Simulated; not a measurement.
The calculation used DFT PBE, scalar-relativistic, plane waves, PAW. Settings: cutoff 420 eV, Γ-centred meshes spaced at most about 0.3 Å⁻¹, and about 0.25 Å⁻¹ or finer for metals (2π included), Gaussian smearing. Spin is collinear in cells that carry moments; the others ran without spin or lost their moments.

These are static total energies at zero pressure.

Problem. Order these relaxed structures of TiRu₃O₈ by energy, lowest first, with the energy over the lowest of them.
A.
(opposed moments up to 0.4 μB)
```
Ti Ru O
1.0
     3.29518   -3.29879    0.00000
     3.29518    3.29879    0.00000
     0.00000    0.00000    5.91917
Ti Ru O
1 3 8
Direct
  0.50000 0.50000 0.50000
  0.00000 0.00000 0.24037
  0.00000 0.00000 0.75963
  0.50000 0.50000 0.00000
  0.70038 0.29962 0.25456
  0.70038 0.29962 0.74544
  0.21009 0.21009 0.00000
  0.19124 0.19124 0.50000
  0.78991 0.78991 0.00000
  0.80876 0.80876 0.50000
  0.29962 0.70038 0.25456
  0.29962 0.70038 0.74544
```

B.
(no moments)
```
Ti Ru O
1.0
     3.81958    0.00000    0.00000
     0.00000    3.81958    0.00000
     0.00000    0.00000    9.98373
Ti Ru O
1 3 8
Direct
  0.00000 0.00000 0.00000
  0.50000 0.50000 0.50000
  0.00000 0.50000 0.25041
  0.50000 0.00000 0.74959
  0.00000 0.00000 0.20192
  0.50000 0.50000 0.70008
  0.00000 0.50000 0.45072
  0.50000 0.00000 0.95522
  0.00000 0.50000 0.04478
  0.50000 0.00000 0.54928
  0.00000 0.00000 0.79808
  0.50000 0.50000 0.29992
```

Solution. A (0 meV/atom), B (113 meV/atom). Forms: A Cmmm; B P-4m2. Counting O atoms around Ru and Ti (those within 1.25 times the shortest such distance or 1.15 times the sum of covalent radii, 1.27 where that leaves under three): A has Ti 6, Ru 6; B has Ti 6, Ru 6. Both come from invented guesses. Shaken at random and relaxed again, A came back. Shaken at random and relaxed again, B came back.

The magnetic state reached may not be the lowest. Cells without such a test can be saddle points. Some structure types and database cells were kept out of the candidates from the start, so a known form may be missing.
